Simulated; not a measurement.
# Sb2Ru: from a trial structure to a relaxed crystal

These are results of DFT PBE, scalar-relativistic, plane waves, PAW, not measurements. Cutoff 420 eV, Γ-centred k mesh, Gaussian smearing, no spin polarisation in the final step.

Sb2Ru was placed on the cadmium chloride structure type (R-3m, No. 166), with Ru in place of Cd, Sb in place of Cl, at a guessed volume.

```
CELL_PARAMETERS angstrom
1.83155 1.05744 5.53174
-1.83155 1.05744 5.53174
0.00000 -2.11489 5.53174
ATOMIC_POSITIONS crystal
Sb 0.75000 0.75000 0.75000
Sb 0.25000 0.25000 0.25000
Ru 0.00000 0.00000 0.00000
```

Cell and atoms relax at zero pressure; the relaxation can't lower the symmetry of the start. After a coarse first stage the cell is made exact in the group found at 0.06 Å.

The zero of energy is the elements' standard structures at the same level; no fitted shifts are applied.

Which crystal results?

It keeps R-3m (No. 166). The result has the cadmium chloride structure. Conventional cell: a = 3.384 Å, c = 20.173 Å. Sb has 3 Ru at 2.71 Å; around Ru lie 6 Sb at 2.71 Å and 6 Ru at 3.38 Å.

```xyz
3
Lattice="1.6921 0.9769 6.7244 -1.6921 0.9769 6.7244 0.0000 -1.9539 6.7244" Properties=species:S:1:pos:R:3 pbc="T T T"
Sb    0.0000    0.0000   15.3314
Sb    0.0000    0.0000    4.8418
Ru    0.0000    0.0000    0.0000
```

What are its volume, energy, density and gap?

The volume per atom is 22.23 Å³, the density is 8.58 g/cm³ and the energy over the elements is 0.11 eV/atom. The gap on the 18×18×18 mesh is 0 eV (a metal).

The final run used a 18×18×18 mesh on its 3-atom cell and 0.10 eV smearing. For metals, differences of a few meV/atom aren't resolved. Spin–orbit coupling is left out. A structure relaxed within its symmetry needn't be a true minimum. The steps took of the order of 7 core-minutes in all.